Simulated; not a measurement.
A crystal relaxed with r2SCAN has space group I-4m2 (No. 119) and a = 3.612 Å, c = 16.035 Å.

```json
{"atom": "Xx", "site": "2a", "x": "0.0000", "y": "0.0000", "z": "0.0000"}
{"atom": "P", "site": "4f", "x": "0.5000", "y": "0.0000", "z": "0.4326"}
{"atom": "Al", "site": "4e", "x": "0.0000", "y": "0.0000", "z": "0.3405"}
{"atom": "P", "site": "2c", "x": "0.0000", "y": "0.5000", "z": "0.2500"}
```

The r2SCAN gap is indirect, 1.17 eV (Γ to M), below the direct gap of 1.35 eV at Γ. The HSE06 gap is indirect, 1.63 eV (Γ to M), below the direct gap of 1.85 eV at Γ. PBE gives an indirect gap of 0.91 eV, from Γ to M; the least direct gap is 1.09 eV at Γ. Meshes: r2SCAN 10×10×10, HSE06 6×6×6, PBE 10×10×10. r2SCAN's ε∞ is 8.4 along all three axes, to this precision.

Q: Which element is Xx?
A. Ga
B. B
C. In
D. Tl

A: B. Xx is B: an ordered 6-atom cell of Al2BP3 on the zincblende lattice (I-4m2). B is surrounded by 4 P at 2.10 Å; P is surrounded by 2 B at 2.10 Å and 2 Al at 2.33 Å; Al is surrounded by 4 P at 2.32–2.33 Å; P is surrounded by 4 Al at 2.32 Å.

All values are calculated for a non-magnetic cell, which may be hypothetical.

Timing: 7 timed runs behind this (inputs of 6 atoms) took 3 s to 4.2 min of wall time each (median 24 s), on 4 threads of AMD EPYC 9R45 (Zen 5). Of these: PBE band structure, 3 s; HSE06 single point, 1.8 min. The times give a sense of scale, and aren't a controlled comparison. The hosts were shared with other jobs. The program was a development build.
